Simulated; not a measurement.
# Is this MgSe structure a true minimum?

The cell was reached from a generator's guess, though it ends in a space group that the Crystallography Open Database lists for this formula.

Computed with DFT PBE, scalar-relativistic, plane waves, PAW. Plane waves to 420 eV, a k mesh through Γ of 10×10×10 on the computed 2-atom cell and Gaussian smearing (0.02 eV); no spin polarisation.

The cell below (2 atoms, space group Fm-3m (No. 225)) is relaxed within its symmetry.

```xyz
2
Lattice="-1.9479 1.9479 2.7546 1.9479 -1.9479 2.7546 1.9479 1.9479 -2.7546" Properties=species:S:1:pos:R:3 pbc="T T T"
Mg    0.0000    0.0000    2.7546
Se    0.0000    0.0000    0.0000
```

For the test a repeat of it with 8 atoms (edges 3.90, 6.75, 6.75 Å) was strained at random (σ = 1.5 % a component), the atoms were moved at random (σ = 0.10 Å), and all was relaxed again on a coarse 4×2×2 mesh (in the run’s order of axes) with 0.10 eV smearing, with no symmetry imposed.

Problem. Is the structure stable against such a distortion?

Solution. It returns, within 1 meV/atom of the unmoved cell on that mesh and with the same symmetry when read at 0.1 Å (I4/mmm at 0.01 Å, so small strains and shifts remain). No instability shows in this cell; modes of other wave vectors, which need another repeat, aren't tested.

Wall time of the runs, where recorded: PBE single point (8 atoms), 6.4 s; PBE cell relaxation (2 runs, 2 to 8 atoms), 17 to 66 s each. They ran on one thread of Arm Neoverse V1. The times give a sense of scale, and aren't a controlled comparison. The hosts were shared, and the program was a development build.
